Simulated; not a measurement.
Input

```yaml
crystal:
  lattice:
    - [-1.3613578883, 1.3613578883, 1.3613578883]
    - [1.3613578883, -1.3613578883, 1.3613578883]
    - [1.3613578883, 1.3613578883, -1.3613578883]
  atoms:
    - { symbol: Ni, position: [0.0, 0.0, 0.0], spin: 0.355, spin_axis: [0, 0, 1] }
hamiltonian:
  xc: lda
  pseudopotentials:
    kind: paw_fr
    paw:
      Ni: "pseudopotentials/Ni.paw"
basis:
  ecutwfc: 420
  fft_grid_basis: typed
kpoints:
  mp_grid: { grid: [16, 16, 16], shift: [0, 0, 0] }
magnetization:
  noncollinear: true
  spin_orbit: true
scf:
  occupations: { method: fermi_dirac, width: 0.05 }
```

Output

```
Warning: the record states the generating functional pbe (its physics header spells it `PBE`), which answers neither for hamiltonian.xc's functional nor for the lda family's — results may be inconsistent (PPs are generated against a specific XC)
Engine: dft, x86_64-unknown-linux-gnu
Pseudopotentials: kind: paw_fr
Pseudopotential: Ni, paw_fr, valence charge 18, recommended cutoff 420 eV (normal) 
Functional definition: SPW92
  exchange = slater_x
  correlation = pw_c
Crystal: 1 atoms, lattice volume = 10.092 Å³
Basis set: ecut = 420 eV, 201 PW (Γ)
Bands: 26, of which v1, the nominal top of the filled ones, is band 18 counted from 1 (17 counted from 0)
Symmetry: 8 space group operations + 8 with time reversal
Magnetic group: BNS 139.537 (UNI 1197), of the structure as read, at distance tolerance 2.2e-5 Å
k-points: 349 of 4096 (time reversal used)
Projection manifold: j_resolved (fully-relativistic pseudo-atomic orbitals)
Non-local potential: Ni, projectors of the file, l = 0: 3, l = 1: 4, l = 2: 6, l = 3: 2
PAW form: soft (Blöchl's): semilocal exchange-correlation on the pseudo side does not see the compensation charge
PAW frozen core: Ni, regenerated for the run's functional, and the local potential with it (the file was generated under x = pbe(κ = 0.804, μ = 0.2195149727645171), c = pbe(β = 0.06672455060314922))
PAW one-centre angular grid: Ni, 590 points (default); XC on 64 Gauss nodes
Initial density: superposition of atomic densities (chi_scale 0.1, normalization cell)
Starting moments: Σ|m| = 0.355 μB on 1 of 1 site
Initial wavefunctions: pseudopotential atomic-orbital guess
Functional: x = slater, c = lda
iter 1 solved again at ethr=3.53e-5 eV; its pass at ethr=3.10e-3 eV (dr2=6.36e-3 eV) is discarded
SCF iter   1: F=—  HF=-5773.576305 eV  |F-HF|=—  |Δ(HF+E_count)|=         —  Δρ=2.52e-2  dr2=6.55e-3  dr2_m=2.08e-3  ethr=3.53e-5  |M|=2.96e-1 ∫|m|=3.03e-1 μB  |m|>n=0.0e0 m-floor=0.0e0 τ_xc=0.0e0  β_m=0.30  ⟨swp⟩=2.0  Hψ=63308  notcnv=0
SCF iter   2: F=—  HF=-5773.574223 eV  |F-HF|=—  |Δ(HF+E_count)|=   2.08e-3  Δρ=2.02e-2  dr2=9.87e-3  dr2_m=1.25e-3  ethr=3.53e-5  |M|=3.01e-1 ∫|m|=3.10e-1 μB  |m|>n=0.0e0 m-floor=0.0e0 τ_xc=3.3e-22  β_m=0.30  ⟨swp⟩=2.0  Hψ=15814  notcnv=0
SCF iter   3: F=—  HF=-5773.574549 eV  |F-HF|=—  |Δ(HF+E_count)|=   3.26e-4  Δρ=1.29e-2  dr2=2.58e-3  dr2_m=8.13e-4  ethr=3.53e-5  |M|=3.03e-1 ∫|m|=3.15e-1 μB  |m|>n=0.0e0 m-floor=0.0e0 τ_xc=5.9e-22  β_m=0.30  ⟨swp⟩=2.9  Hψ=14886  notcnv=0
SCF iter   4: F=—  HF=-5773.576051 eV  |F-HF|=—  |Δ(HF+E_count)|=   1.50e-3  Δρ=6.39e-3  dr2=4.83e-4  dr2_m=9.44e-4  ethr=1.43e-5  |M|=3.10e-1 ∫|m|=3.24e-1 μB  |m|>n=0.0e0 m-floor=0.0e0 τ_xc=7.7e-22  β_m=1.00  ⟨swp⟩=2.1  Hψ=18138  notcnv=0  defer=25
SCF iter   5: F=—  HF=-5773.576205 eV  |F-HF|=—  |Δ(HF+E_count)|=   1.53e-4  Δρ=2.34e-3  dr2=2.40e-4  dr2_m=1.26e-4  ethr=2.68e-6  |M|=3.13e-1 ∫|m|=3.31e-1 μB  |m|>n=0.0e0 m-floor=0.0e0 τ_xc=8.1e-22  β_m=1.00  ⟨swp⟩=1.1  Hψ=9484  notcnv=0  defer=26
SCF iter   6: F=—  HF=-5773.576379 eV  |F-HF|=—  |Δ(HF+E_count)|=   1.74e-4  Δρ=1.81e-3  dr2=2.34e-5  dr2_m=7.61e-5  ethr=1.33e-6  |M|=3.17e-1 ∫|m|=3.36e-1 μB  |m|>n=0.0e0 m-floor=0.0e0 τ_xc=1.0e-21  β_m=1.00  ⟨swp⟩=1.0  Hψ=9109  notcnv=0  defer=26
...
SCF iter  21: F=—  HF=-5773.577240 eV  |F-HF|=—  |Δ(HF+E_count)|=   5.76e-5  Δρ=2.60e-3  dr2=6.27e-7  dr2_m=1.56e-4  ethr=2.38e-10  |M|=3.74e-1 ∫|m|=3.98e-1 μB  |m|>n=0.0e0 m-floor=0.0e0 τ_xc=1.9e-21  β_m=0.44  ⟨swp⟩=3.0  Hψ=20841  notcnv=0  defer=30
SCF iter  22: F=-5773.577315 eV  HF=-5773.577293 eV  |F-HF|=2.24e-5  |Δ(HF+E_count)|=   5.29e-5  Δρ=2.88e-3  dr2=3.37e-6  dr2_m=1.91e-4  ethr=2.38e-10  |M|=3.81e-1 ∫|m|=4.05e-1 μB  |m|>n=0.0e0 m-floor=0.0e0 τ_xc=1.9e-21  β_m=0.43  ⟨swp⟩=3.1  Hψ=19245  notcnv=0  defer=30
SCF iter  23: F=-5773.577240 eV  HF=-5773.577343 eV  |F-HF|=1.03e-4  |Δ(HF+E_count)|=   5.02e-5  Δρ=1.76e-3  dr2=1.32e-4  dr2_m=7.20e-5  ethr=2.38e-10  |M|=3.87e-1 ∫|m|=4.12e-1 μB  |m|>n=0.0e0 m-floor=0.0e0 τ_xc=2.0e-21  β_m=0.08  ⟨swp⟩=4.0  Hψ=24515  notcnv=0  defer=30  recentre
SCF iter  24: F=-5773.577333 eV  HF=-5773.577245 eV  |F-HF|=8.83e-5  |Δ(HF+E_count)|=   9.82e-5  Δρ=7.59e-4  dr2=7.11e-7  dr2_m=1.33e-5  ethr=2.38e-10  |M|=3.84e-1 ∫|m|=4.09e-1 μB  |m|>n=0.0e0 m-floor=0.0e0 τ_xc=2.0e-21  β_m=0.08  ⟨swp⟩=3.7  Hψ=23291  notcnv=0  defer=34
SCF iter  25: F=-5773.577379 eV  HF=-5773.577332 eV  |F-HF|=4.77e-5  |Δ(HF+E_count)|=   8.69e-5  Δρ=9.11e-4  dr2=2.09e-6  dr2_m=1.92e-5  ethr=2.38e-10  |M|=3.93e-1 ∫|m|=4.19e-1 μB  |m|>n=0.0e0 m-floor=0.0e0 τ_xc=2.0e-21  β_m=0.79  ⟨swp⟩=3.3  Hψ=21510  notcnv=0  defer=34
SCF iter  26: F=-5773.577409 eV  HF=-5773.577398 eV  |F-HF|=1.07e-5  |Δ(HF+E_count)|=   6.68e-5  Δρ=2.21e-3  dr2=8.19e-7  dr2_m=1.13e-4  ethr=2.38e-10  |M|=4.00e-1 ∫|m|=4.27e-1 μB  |m|>n=0.0e0 m-floor=0.0e0 τ_xc=2.0e-21  β_m=0.90  ⟨swp⟩=3.0  Hψ=21311  notcnv=0  defer=34
SCF iter  27: F=-5773.577433 eV  HF=-5773.577430 eV  |F-HF|=3.19e-6  |Δ(HF+E_count)|=   3.18e-5  Δρ=1.88e-3  dr2=4.44e-6  dr2_m=8.14e-5  ethr=2.38e-10  |M|=4.08e-1 ∫|m|=4.35e-1 μB  |m|>n=0.0e0 m-floor=0.0e0 τ_xc=2.1e-21  β_m=0.18  ⟨swp⟩=3.0  Hψ=18574  notcnv=0  defer=34
SCF iter  28: F=-5773.577452 eV  HF=-5773.577448 eV  |F-HF|=3.79e-6  |Δ(HF+E_count)|=   1.81e-5  Δρ=1.31e-3  dr2=1.00e-6  dr2_m=3.95e-5  ethr=2.38e-10  |M|=4.14e-1 ∫|m|=4.42e-1 μB  |m|>n=0.0e0 m-floor=0.0e0 τ_xc=2.1e-21  β_m=0.37  ⟨swp⟩=3.2  Hψ=21415  notcnv=0  defer=34
SCF iter  29: F=-5773.577471 eV  HF=-5773.577470 eV  |F-HF|=9.15e-7  |Δ(HF+E_count)|=   2.20e-5  Δρ=6.22e-4  dr2=7.47e-8  dr2_m=8.95e-6  ethr=2.38e-10  |M|=4.25e-1 ∫|m|=4.54e-1 μB  |m|>n=0.0e0 m-floor=0.0e0 τ_xc=2.1e-21  β_m=0.75  ⟨swp⟩=1.6  Hψ=32919  notcnv=0
SCF iter  30: F=-5773.577475 eV  HF=-5773.577475 eV  |F-HF|=3.77e-8  |Δ(HF+E_count)|=   5.06e-6  Δρ=1.15e-4  dr2=1.90e-9  dr2_m=3.07e-7  ethr=2.38e-10  |M|=4.34e-1 ∫|m|=4.64e-1 μB  |m|>n=0.0e0 m-floor=0.0e0 τ_xc=2.2e-21  β_m=0.78  ⟨swp⟩=4.0  Hψ=27993  notcnv=0
SCF iter  31: F=-5773.577475 eV  HF=-5773.577475 eV  |F-HF|=1.89e-8  |Δ(HF+E_count)|=   1.91e-7  Δρ=1.86e-5  dr2=1.84e-8  dr2_m=1.30e-9  ethr=1.05e-11  |M|=4.32e-1 ∫|m|=4.62e-1 μB  |m|>n=0.0e0 m-floor=0.0e0 τ_xc=2.2e-21  ⟨swp⟩=4.0  Hψ=26455  notcnv=0
at 3 of the mixer's solves, the last at iteration 26, it left a direction of its history that read negative out of its fit and stepped the other way along it
SCF 1 converged in 31 iterations: F = -5773.577475 eV  dr2 = 1.84e-8
SCF converged after 31 iterations
Magnetization: |M| = 0.4322 μB,  M = (+0.0000, +0.0000, +0.4322) μB
Absolute magnetization: 0.4626 μB (∫|m|, with the PAW one-centre terms)
  site 0: m = (+0.0000, -0.0000, +0.4463) μB, |m| = 0.4463 μB  (R = 0.97 Å)
Free energy (F): -5773.577475 eV
Harris-Foulkes:  -5773.577475 eV  (|F-HF|=1.89e-8)
Internal energy: -5773.563435 eV  (E = F + TS)
E sigma→0 (E₀):  -5773.570455 eV
Entropy (-TS):   -0.014040 eV (-14.040 meV/atom)
Fermi energy:    19.325020 eV
--- Per-component energies (eV) ---
  E_band       = -258.316054
  E_kinetic    = 284.664935
  E_local      = -3315.585536  (includes V_loc(G=0)·N_el)
  E_nonlocal   = 638.493761
  E_hartree    = 1384.746235
  E_xc         = -85.297346
  E_vxc        = -110.433222  (∫ρ·V_xc dr)
  E_paw        = -1563.034487  (= ΣΔE_a)
  E_vpaw       = -524.959187  (= ΣTr[D̂ρ^β])
  E_aug_tail   = 0.000479  (compensation charges beyond the density's cutoff)
  E_ewald      = -3117.987876
  E_core_change = 0.436400  (= ΣΔE_core)
  E_smearing   = -0.014040  (= −TS)
  E_closure    = -0.000000  (closes the sum)
  Σ components = -5773.577475   (vs F -5773.577475, Δ=0.00e0)
```

The run behind this took 14 s (wall time) on 2 threads of AMD EPYC 9R45 (Zen 5). The host was shared with other jobs. The program was a development build.
